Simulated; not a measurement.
All numbers below come from DFT PBE, scalar-relativistic, plane waves, PAW. Settings: cutoff 420 eV, Γ-centred meshes spaced at most about 0.3 Å⁻¹, and about 0.25 Å⁻¹ or finer for metals (2π included), Gaussian smearing. No spin polarisation.

Each guess is relaxed in cell and atoms at zero pressure, on a coarse mesh first where it starts far from rest and then on a converged one. The steps can't lower the symmetry of the start, but it can rise. Energies are static (0 K, no zero-point motion).

Two unrelaxed guesses for Ge2Sb3O:

A.

Space group P6/mmm (No. 191). a = 5.892 Å, b = 5.892 Å, c = 4.507 Å, α = 90.00°, β = 90.00°, γ = 120.00°
```tsv
atom	site	symmetry	x	y	z
Ge	2c	-6m2	0.6667	0.3333	0.0000
Sb	3g	mmm	0.5000	0.0000	0.5000
O	1a	6/mmm	0.0000	0.0000	0.0000
```

B.

Space group P-6m2 (No. 187). a = 4.403 Å, b = 4.403 Å, c = 9.811 Å, α = 90.00°, β = 90.00°, γ = 120.00°
| atom | site | symmetry | x | y | z |
| --- | --- | --- | --- | --- | --- |
| Ge | 2i | 3m. | 0.6667 | 0.3333 | 0.7523 |
| Sb | 1a | -6m2 | 0.0000 | 0.0000 | 0.0000 |
| Sb | 1d | -6m2 | 0.3333 | 0.6667 | 0.5000 |
| Sb | 1c | -6m2 | 0.3333 | 0.6667 | 0.0000 |
| O | 1b | -6m2 | 0.0000 | 0.0000 | 0.5000 |

**Question.** Do they relax into the same structure? If not, which is lower?

**Answer.** No. B ends lower, by 0.32 eV/atom. A: P6/mmm at 22.6 Å³/atom → P6/mmm at 25.9 Å³/atom; B: P-6m2 at 27.4 Å³/atom → P-6m2 at 22.1 Å³/atom. Counting Ge or Sb atoms around O (for each partner element, those within 1.25 times its shortest distance or 1.15 times the sum of covalent radii, where it is the nearest in units of that sum or under 1.3; the shortest distance is added where it exceeds 1.18 times the sum of covalent radii), the end of A has O 6 from 3.5 Å and the end of B has O 5 from 2.9 Å. The end of A holds Sb–Sb nets (shortest 2.99 Å); the end of B holds Ge–Ge pairs (shortest 2.51 Å) and Sb–Sb bonds in all directions (shortest 2.91 Å). End of A. Conventional cell: a = 5.986 Å, c = 5.016 Å. Ge has 6 Sb at 3.05 Å, 3 O at 3.46 Å and 3 Ge at 3.46 Å; Sb is surrounded by 4 Sb at 2.99 Å, 4 Ge at 3.05 Å and 4 O at 3.90 Å; O is surrounded by 6 Ge at 3.46 Å and 12 Sb at 3.90 Å (long against the sum of covalent radii). End of B. Conventional cell: a = 5.045 Å, c = 6.009 Å. Around Ge lie 1 Ge at 2.51 Å, 3 O at 3.17 Å, 3 Sb at 3.17 Å and 6 Sb at 3.40 Å; Sb on its first site is surrounded by 3 Sb at 2.91 Å, 2 O at 3.00 Å and 6 Ge at 3.40 Å; O is surrounded by 5 Sb at 2.91–3.00 Å and 6 Ge at 3.17 Å (long against the sum of covalent radii); 2 more sites not described.

Ends held by symmetry can be saddle points. Neither end is the lowest form computed: that has space group I4/mmm (No. 139) and lies 0.34 eV/atom below the better end. Even the lowest of the cells shown lies +0.37 eV/atom against the elements. These runs have no spin–orbit coupling, which can matter for Sb. O stands nearly free of neighbours here, and without spin polarisation the energy of such atoms comes out too high. Some types were kept out of the candidates beforehand, so the set may lack a known form.
